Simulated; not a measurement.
## (110) slab of zincblende GaAs, 10.0 Å thick as cut, bare faces

PAW, plane waves, no spin–orbit coupling unless named; atoms relaxed with PBEsol, the curve by HSE06. The curve holds the local part of the PAW potentials, so its shape inside matter depends on the files.

```yaml
crystal:
  lattice:
    - [2.83000, -2.83000, 0.00000]
    - [0.00000, 0.00000, 5.66000]
    - [-16.26739, -16.26739, 0.00000]
  atoms:
    - { symbol: Ga, position: [0.00136, 0.02103, 0.63452] }
    - { symbol: Ga, position: [0.00113, 0.94296, 0.30282] }
    - { symbol: Ga, position: [0.00124, 0.01650, 0.45825] }
    - { symbol: Ga, position: [0.50116, 0.51649, 0.54136] }
    - { symbol: Ga, position: [0.50086, 0.44295, 0.69677] }
    - { symbol: Ga, position: [0.50124, 0.52103, 0.36508] }
    - { symbol: As, position: [0.00115, 0.26490, 0.54514] }
    - { symbol: As, position: [0.00088, 0.23571, 0.72785] }
    - { symbol: As, position: [0.00123, 0.26974, 0.37080] }
    - { symbol: As, position: [0.50123, 0.76491, 0.45447] }
    - { symbol: As, position: [0.50129, 0.76975, 0.62879] }
    - { symbol: As, position: [0.50114, 0.73568, 0.27175] }
```

Planar mean of the electrostatic potential energy along the normal, from the vacuum level:

```
z (Å)  v (eV)
 0.00    0.00
 0.29    0.00
 0.72    0.00
 1.01    0.00
 1.29    0.00
 1.73    0.00
 2.01    0.00
 2.30    0.00
 2.73    0.00
 3.02    0.00
 3.31   -0.01
 3.74   -0.02
 4.03   -0.05
 4.31   -0.10
 4.74   -0.35
 5.03   -0.79
 5.32   -1.81
 5.75   -3.99
 6.04   -4.62
 6.33   -5.87
 6.76   -7.68
 7.05   -7.24
 7.33   -6.45
 7.76   -7.64
 8.05   -8.39
 8.34   -8.09
 8.77   -7.52
 9.06   -6.77
 9.35   -5.13
 9.78   -6.02
10.06   -7.25
10.35   -7.47
10.78   -7.74
11.07   -7.10
11.50   -4.86
11.79   -6.28
12.08   -7.63
12.51   -7.54
12.80   -7.41
13.08   -6.76
13.52   -4.76
13.80   -6.03
14.09   -7.30
14.52   -7.86
14.81   -8.34
15.10   -8.13
15.53   -6.52
15.82   -6.76
16.10   -7.66
16.54   -6.59
16.82   -5.11
17.11   -4.29
17.54   -2.60
17.83   -1.15
18.12   -0.52
18.55   -0.15
18.84   -0.07
19.12   -0.03
19.55   -0.01
19.84    0.00
20.13    0.00
20.56    0.00
20.85    0.00
21.14    0.00
21.57    0.00
21.86    0.00
22.14    0.00
22.57    0.00
22.86    0.00
```

**Question.** How far below the vacuum level do the top filled and the lowest empty level lie, by each functional?

**Answer.** PBEsol: 4.91 and 4.07 eV (gap 0.83 eV, a 6×4×1 mesh); HSE06: 5.32 and 3.82 eV (gap 1.51 eV, a 4×3×1 mesh). Either level can be a surface state and not a band edge of the crystal.

Wall time of the runs: PBEsol single point (2 atoms), 2.3 s on 7 threads; PBEsol relaxation (12 atoms), 3.8 s on one NVIDIA GB200 GPU, with 8 threads; HSE06 single point (2 runs, 2 to 12 atoms), 10 s to 5.5 min each on 7 to 8 threads, plus one NVIDIA GB200 GPU for one of the runs. They ran on 7 to 8 threads of Arm Neoverse V2, plus one NVIDIA GB200 GPU for 2 of the runs. This isn't a like-for-like benchmark. The hosts were shared, and the program was a development build.
